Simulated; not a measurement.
This log comes from an electronic-structure code, run on GaN (4H polytype). The starting cell comes from a relaxation with PBEsol.

Starting structure:
```
Ga N
1.0
     3.18136    0.00000    0.00000
    -1.59068    2.75514    0.00000
     0.00000    0.00000   10.37896
Ga N
4 4
Direct
  0.00000 0.00000 0.99967
  0.33333 0.66667 0.24994
  0.00000 0.00000 0.49967
  0.66667 0.33333 0.74994
  0.00000 0.00000 0.18761
  0.33333 0.66667 0.43777
  0.00000 0.00000 0.68761
  0.66667 0.33333 0.93777
```

Output, abridged:
```
Functional definition: r2SCAN+rVV10
Crystal: 8 atoms, lattice volume = 90.973 Å³
Basis set: ecut = 500 eV, 2311 PW (Γ)
Bands: 44, of which v1, the nominal top of the filled ones, is band 36 counted from 1 (35 counted from 0)
Symmetry: 12 space group operations
Space group: P63mc (ITA 186)
k-points: 38 of 288
rVV10 density: all electrons in the spheres
preconditioner: auto → Resta (q_TF=auto, 2.624 Å⁻¹)  ε∞=4.5  [insulator: Δε(μ)=2.168 eV  σ=0.030 eV  ℏωp=33.0 eV]
relax step 1: F+E_penalty+E_count = -16700.12632898 eV  max|allowed force component| = 4.358e-3 eV/Å  Δτ_max = 0.0000 Å  P = -1.242 GPa  Ω = 90.973 Å³
relax step 2: F+E_penalty+E_count = -16700.12845782 eV  max|allowed force component| = 1.465e-3 eV/Å  Δτ_max = 0.0002 Å  P = -0.467 GPa  Ω = 90.615 Å³
relax step 3: F+E_penalty+E_count = -16700.12889635 eV  max|allowed force component| = 1.270e-4 eV/Å  Δτ_max = 0.0001 Å  P = +0.006 GPa  Ω = 90.401 Å³
relax step 4: F+E_penalty+E_count = -16700.12854521 eV  max|allowed force component| = 1.331e-4 eV/Å  Δτ_max = 0.0000 Å  P = +0.006 GPa  Ω = 90.401 Å³  (SCF on a basis re-selected at this cell)
Free energy (F): -16700.128545 eV
Fermi energy:    10.711443 eV
--- Per-component energies (eV) ---
  E_band       = -53.652956
  E_kinetic    = 989.010012
  E_local      = -7778.073833
  E_nonlocal   = 1905.212081
  E_hartree    = 3590.292157
  E_xc         = -481.993552
  E_vxc        = -573.422415
  E_paw        = -8548.680010
  E_vpaw       = -1808.355310
  E_vtau       = 31.392365
  E_ewald      = -6373.164860
  E_core_change = -2.730538
--- Forces (eV/Å), atoms counted from 1 ---
  atom   1  Ga      0.00000      0.00000      0.00013
  atom   2  Ga      0.00000      0.00000    -0.00005
  atom   3  Ga      0.00000      0.00000      0.00013
  atom   4  Ga      0.00000      0.00000    -0.00005
  atom   5  N       0.00000      0.00000    -0.00003
  atom   6  N       0.00000      0.00000    -0.00006
  atom   7  N       0.00000      0.00000    -0.00003
  atom   8  N       0.00000      0.00000    -0.00006
--- Stress (GPa, compression-positive) ---
        0.010688       0.000000       0.000000
        0.000000       0.010688       0.000000
        0.000000       0.000000      -0.004375
  P = ⅓ Tr σ = 0.0057 GPa (0.057 kbar)
--- Relaxed structure (3 steps of the walk, 3 accepted, 1 SCFs on fresh bases) ---
  F+E_penalty+E_count = -16700.12854521 eV   max|allowed force component| = 1.331e-4 eV/Å
  cell:  # Å, volume = 90.4007 Å³
    - [3.174783, 0.000000, 0.000000]
    - [-1.587392, 2.749443, 0.000000]
    - [0.000000, 0.000000, 10.356504]
  atoms:
    - { symbol: Ga, position: [0.000000, 0.000000, -0.000344] }
    - { symbol: Ga, position: [0.333333, 0.666667, 0.249942] }
    - { symbol: Ga, position: [0.000000, 0.000000, 0.499656] }
    - { symbol: Ga, position: [0.666667, 0.333333, 0.749942] }
    - { symbol: N, position: [0.000000, 0.000000, 0.187626] }
    - { symbol: N, position: [0.333333, 0.666667, 0.437775] }
    - { symbol: N, position: [0.000000, 0.000000, 0.687626] }
    - { symbol: N, position: [0.666667, 0.333333, 0.937775] }
```

Q: Reconstruct the input.

A:
```yaml
crystal:
  # lattice and atoms as above
kpoints:
  mp_grid: { grid: [12, 12, 2] }
hamiltonian:
  xc: r2scan
  dispersion: rvv10
scf:
  occupations: { method: fermi_dirac, width: 0.03 }
relax:
  f_tol: 0.01
  cell: {}
  max_steps: 120
```
The relax steps with a changing cell volume need the relax block with cell. The term E_vtau belongs to a meta-GGA, which reads the kinetic-energy density. This is the file that was run; thresholds and some counts can't be read off the log exactly.

Run as `dft run input.yaml --threads 2 --pin off --max-ram 20275MiB --backend cpu --events-out ev --progress --plain --runs-dir out`. Wall time 41 s on 2 threads of AMD EPYC 7R13 Processor (Zen 3), on a shared host, load about 2.3 per core; peak host memory 0.9 GiB.

No spin polarisation and no zero-point or thermal motion; the cell was built from a prototype and may be hypothetical.
